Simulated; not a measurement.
A relaxed cell of InGa2N3 is given with its symmetry left out. The cell was found from a structure generator's guess, not taken from experiment.

Theory: DFT PBE, scalar-relativistic, plane waves, PAW. Cutoff 420 eV, Γ-centred mesh, Gaussian smearing, no spin polarisation.

```
In Ga N
1.0
    -1.66072    1.66072    7.12029
     1.66072   -1.66072    7.12029
     1.66072    1.66072   -7.12029
In Ga N
1 2 3
Direct
  0.00000 0.00000 0.00000
  0.67283 0.67283 0.00000
  0.32717 0.32717 0.00000
  0.25000 0.75000 0.50000
  0.90346 0.40347 0.50000
  0.59654 0.09653 0.50000
```

Energies over the elements count from the elements' standard structures at the same level (N₂ as a molecule), with no fitted energy shifts.

Q: What space group does it have?

A: I-4m2 (No. 119), with In and Ga ordered on zinc blende sites. Conventional cell: a = 3.321 Å, c = 14.241 Å. In has 4 N at 2.16 Å; Ga is surrounded by 4 N at 1.98–1.99 Å; N on a site of symmetry -4m2 is surrounded by 4 Ga at 1.99 Å; N on a site of symmetry 2mm has 2 Ga at 1.98 Å and 2 In at 2.16 Å.

Q: How far does it lie from the elements in energy?

A: −0.208 eV/atom. It lies below the elements, which doesn't yet make it stable against other compounds or structures.

Q: Is it a metal?

A: No, the gap on the 16×16×16 mesh is 0.54 eV.

The last run used a 16×16×16 mesh for its 6-atom cell and Gaussian smearing of 0.02 eV. Kohn–Sham gaps at this level usually fall short of measured ones. A later test with randomly moved atoms came back to the same energy, though modes that don't fit the test's cell weren't probed.

Wall-clock times with 6 atoms in the input, where recorded: PBE single point, 3.9 s; PBE cell relaxation, 36 s. They ran on 4 threads of Intel Xeon Platinum 8375C (Ice Lake). Launch command: `dft run input.yaml --threads 4 --pin off --max-ram 8192MiB --backend cpu --events-out ev --progress --plain --runs-dir out`. The times give a sense of scale, and aren't a controlled comparison. The hosts were shared, and the program was a development build.
